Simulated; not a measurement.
## Orbital character of the bands of CsBr

```
CELL_PARAMETERS angstrom
0.00000 4.09707 4.09707
4.09707 0.00000 4.09707
4.09707 4.09707 0.00000
ATOMIC_POSITIONS crystal
Cs 0.00000 0.00000 0.00000
Br 0.25000 0.25000 0.25000
```

Atom numbers follow the list: Cs1, Br2.

The cell was built from the zincblende type and relaxed in the same program, and has space group F-43m; it needn't be a known or the stable phase.

No spin–orbit coupling, which matters for the heavy atoms here.

These are results of an electronic-structure code, DFT, PBE, all-electron LAPW, scalar-relativistic, not measurements.

Sampling and basis: a Γ-centred 11×11×11 k mesh, Fermi–Dirac smearing of 0.08 eV, basis error target 0.25 meV/atom, no spin polarisation.

Weights are projections on a minimal set of Löwdin-orthogonalised atomic shells, summed over atoms of an element; the rest lies outside that basis, and weights on diffuse cation s shells are inflated where empty shells are missing from it. Energies are in eV from the valence-band top.

Points: X (-0.500, -0.500, 0.000), Γ (0.000, 0.000, 0.000).

```
           state              character
    X, -11.94 eV             Br 4s 99 %
X, -6.46 eV (×2)                      ?
     X, -6.36 eV             Cs 5p 99 %
     X, -0.36 eV  Br 4p 91 %, Cs 6s 8 %
 X, 0.00 eV (×2)                      ?
    Γ, -11.90 eV                      ?
Γ, -6.41 eV (×3)             Cs 5p 99 %
Γ, -0.18 eV (×3)                      ?
```

**Question.** Give the missing entry: row "X, -6.46 eV (×2)", column "character".

**Answer.** Cs 5p 98 %.

**Question.** What belongs in the row "Γ, -11.90 eV", column "character"?

**Answer.** Br 4s 90 %, Cs 6s 9 %.

**Question.** Give the missing entry: row "X, 0.00 eV (×2)", column "character".

**Answer.** Br 4p 97 %.

**Question.** What belongs in the row "Γ, -0.18 eV (×3)", column "character"?

**Answer.** Br 4p 98 %.

Time and hardware: the run behind this (2 atoms in its input) needed 49 s of wall time on one thread (processor not recorded). The program was a development build.
